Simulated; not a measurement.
**What DFT gives for Ta3Pb**

```yaml
crystal:
  lattice:
    - [5.23981, 0.00000, 0.00000]
    - [0.00000, 5.23981, 0.00000]
    - [0.00000, 0.00000, 5.23981]
  atoms:
    - { symbol: Ta, position: [0.25000, 0.00000, 0.50000] }
    - { symbol: Ta, position: [0.50000, 0.75000, 0.00000] }
    - { symbol: Ta, position: [0.75000, 0.00000, 0.50000] }
    - { symbol: Ta, position: [0.50000, 0.25000, 0.00000] }
    - { symbol: Ta, position: [0.00000, 0.50000, 0.75000] }
    - { symbol: Ta, position: [0.00000, 0.50000, 0.25000] }
    - { symbol: Pb, position: [0.00000, 0.00000, 0.00000] }
    - { symbol: Pb, position: [0.50000, 0.50000, 0.50000] }
```

Method: r2SCAN, no spin polarisation; PAW, plane waves to 500 eV, 7×7×7 Γ-centred mesh, fermi-dirac occupations (width 0.0489 eV), atoms fixed.

Question: How is the charge shared?

Answer: Bader charges in e: Ta +0.32, Pb -0.95. In the mean Ta gives up most and Pb takes most.

Question: What do density and ELF say about some of the short contacts?

Answer: Ta–Ta at 2.62 Å: least valence density 0.49 e/Å³ and ELF 0.39 there. Ta–Pb at 2.93 Å: least valence density 0.26 e/Å³ and ELF 0.15 there. Both are smooth PAW fields, read partly inside the augmentation spheres.

Question: What happens at the Fermi level?

Answer: It is a metal, with about 8.7 states/eV a cell as the mean within 0.25 eV of the Fermi level, mostly Ta d (85 %).

Question: What does the stress say?

Answer: The pressure is 11.9 GPa (compression positive), so with the atoms held at these fractions the cell would first expand.

Question: Is it stable against the elements?

Answer: 0.25 eV an atom against the elements' usual phases (free molecules for gases, crystals otherwise, with no correction for O₂ or N₂), so at this geometry it isn't bound against them. Relaxing would lower it.

Origin: a known structure type with other elements, at an estimated volume, so it need not be a known compound.

Run time: the run behind this (8 atoms in its input) took 1.9 min of wall time on one thread (processor not recorded). The program was a development build.
